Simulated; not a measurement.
Cu Kα1 powder pattern (kinematic, no thermal factors).
| 2θ (°) | relative intensity |
| --- | --- |
| 18.65 | 18 |
| 21.23 | 100 |
| 28.40 | 3 |
| 32.60 | 4 |
| 37.82 | 83 |
| 39.23 | 1 |
| 43.23 | 19 |
| 43.77 | 90 |
| 47.46 | 3 |
| 50.77 | 2 |
| 55.17 | 2 |
| 55.63 | 1 |
| 58.76 | 43 |
| 67.08 | 4 |
| 68.29 | 13 |
| 68.84 | 2 |
| 72.42 | 19 |
| 79.67 | 15 |
| 80.81 | 8 |
| 84.35 | 14 |
| 84.72 | 12 |

The pattern is computed from a structure relaxed with DFT PBE, scalar-relativistic, plane waves, PAW. No spin polarisation. Its elements are O, Sn, Zn.

Problem. Give the structure.

Solution. Zn₃SnO.
Space group P6/mmm (No. 191). a = 5.489 Å, b = 5.489 Å, c = 4.182 Å, α = 90.00°, β = 90.00°, γ = 120.00°
```json
{"atom": "Zn", "site": "3g", "symmetry": "mmm", "x": "0.5000", "y": "0.0000", "z": "0.5000"}
{"atom": "Sn", "site": "1b", "symmetry": "6/mmm", "x": "0.0000", "y": "0.0000", "z": "0.5000"}
{"atom": "O", "site": "1a", "symmetry": "6/mmm", "x": "0.0000", "y": "0.0000", "z": "0.0000"}
```

A pattern alone doesn't exclude other cells with like lines; this is the one computed.

Another cell of Zn3SnO relaxed alike, in Pm-3m, lies 129 meV/atom lower, so this cell isn't the stable form at this level.

It was reached by relaxing an invented guess, and it needn't be the stable form of this composition.

Wall-clock times with 5 atoms in the input, where recorded: PBE cell relaxation (2 runs), 77 s to 3.3 min each; PBE single point, 3 min. They ran on one thread of AMD EPYC (Zen 3). Launch command: `dft run input.yaml --threads 1 --pin off --max-ram 2560MiB --backend cpu --events-out ev --progress --plain --runs-dir out`. This isn't a like-for-like benchmark. The hosts were shared with other jobs. The program was a development build.
